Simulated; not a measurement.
How far is this In₂SbAs from the hull?

All numbers below come from DFT PBE, scalar-relativistic, plane waves, PAW. Settings: cutoff 420 eV, Γ-centred meshes spaced at most about 0.3 Å⁻¹, and about 0.25 Å⁻¹ or finer for metals (2π included), Gaussian smearing. No spin polarisation.

Energies over the elements count from the elements' standard structures at the same level, with no fitted energy shifts.

Temperature and zero-point effects are left out. These runs have no spin–orbit coupling, which can matter for Sb. The reference form of As is held partly by dispersion forces, which this level lacks.

The competitors are the elements and 9 reference phases of this chemical system (from databases or known types, among them In2Sb, In2SbAs, In3As, In3Sb, In5Sb3, InAs, InSb, InSb3), relaxed at the same level; other known phases may be missing.

The candidate was reached from: As/Sb ordered on a cell of InSb.

```xyz
4
Lattice="6.0673 0.0000 0.0000 0.0000 2.9757 3.0683 0.0000 -2.9757 3.0683" Properties=species:S:1:pos:R:3 pbc="T T T"
In    0.0000    0.0000    5.8355
In    0.0000    0.0000    2.7935
Sb    3.0337    0.0000    2.3846
As    3.0337    0.0000    5.8621
```

Question: Into what would it decompose?

Answer: Its formation energy is 0.055 eV/atom. The lowest competing mixture at this composition is this:

```tsv
phase	space group	source	share of atoms	ΔE_f (eV/atom)
InAs	F-43m (No. 216)	Materials Project	0.5000	-0.244
InSb	F-43m (No. 216)	COD	0.5000	-0.128
```

The mixture lies at -0.186 eV/atom, and the candidate lies 0.24 eV/atom above it. The candidate matches no cell in the subsets of the Crystallography Open Database and the Materials Project at hand. A phase this far over the hull is unlikely to be made.
